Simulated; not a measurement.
**MgZn₃O₄ (P-43m) at 3 levels of theory**

One geometry, relaxed with PBE; plane waves with PAW potentials, scalar-relativistic. No spin polarisation. Gaps are the least over mesh and band path; pressure is positive in compression.

```
Mg Zn O
1.0
     4.61300    0.00000    0.00000
     0.00000    4.61300    0.00000
     0.00000    0.00000    4.61300
Mg Zn O
1 3 4
Direct
  0.50000 0.50000 0.50000
  0.50000 0.00000 0.00000
  0.00000 0.00000 0.50000
  0.00000 0.50000 0.00000
  0.25168 0.74832 0.25168
  0.25168 0.25168 0.74832
  0.74832 0.74832 0.74832
  0.74832 0.25168 0.25168
```

```tsv
level	cutoff (eV)	k mesh	gap (eV)	pressure (GPa)
PBE	420	6×6×6	1.29	0.0
```

Question: What comes out on the same cell with r2SCAN, LDA?

Answer:
```tsv
level	cutoff (eV)	k mesh	gap (eV)	pressure (GPa)
r2SCAN	500	6×6×6	1.75	-5.2
LDA	420	6×6×6	1.22	-10.2
```

The structure comes from a generated guess; another structure or a mixture of phases may lie lower.

Cost: 4 of the runs behind this (inputs of 8 atoms) needed 69 s to 5.4 min of wall time each, on one thread of Intel Xeon at 2.5 GHz (Skylake/Cascade Lake). The hosts were shared with other jobs. The program was a development build.
